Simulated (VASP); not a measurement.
Here is a VASP 6.6.1 calculation.

File INCAR:

```
PREC = Accurate
ENCUT = 520
EDIFF = 1E-7
ISMEAR = 0
SIGMA = 0.05
LREAL = False
LASPH = True
NELM = 80
ALGO = Normal
ISIF = 2
LWAVE = False
LCHARG = False
GGA = PS
NBANDS = 20
```

Contents of KPOINTS:

```
regular mesh
0
Gamma
  10 10 10
```

POSCAR

```
SnS2
1.0
    0.0000000000      3.1341903057      3.1341903057
    3.1341903057      0.0000000000      3.1341903057
    3.1341903057      3.1341903057      0.0000000000
Sn S
1 2
Direct
    0.0000000000      0.0000000000      0.0000000000
    0.2500000000      0.2500000000      0.2500000000
    0.7500000000      0.7500000000      0.7500000000
```

Potentials or basis: VASP PAW PBE potentials, release 64 (Sn_d, S).

The run is started by

```sh
$ cat potpaw_PBE.64/Sn_d/POTCAR potpaw_PBE.64/S/POTCAR > POTCAR
$ mpirun -np 1 vasp_std > vasp.out
```

Predict the pressure.

4.7 GPa.

What does it give for the band gap on the k mesh?

None (metal or under the smearing width).

Caveat: the PAW data sets were made with another functional, which shifts forces and pressure a little.

Run time: the PBEsol single point behind this (3 atoms in its input) took 50 s of wall time on one MPI rank of Intel Xeon Platinum 8375C (Ice Lake). The host was shared with other jobs.
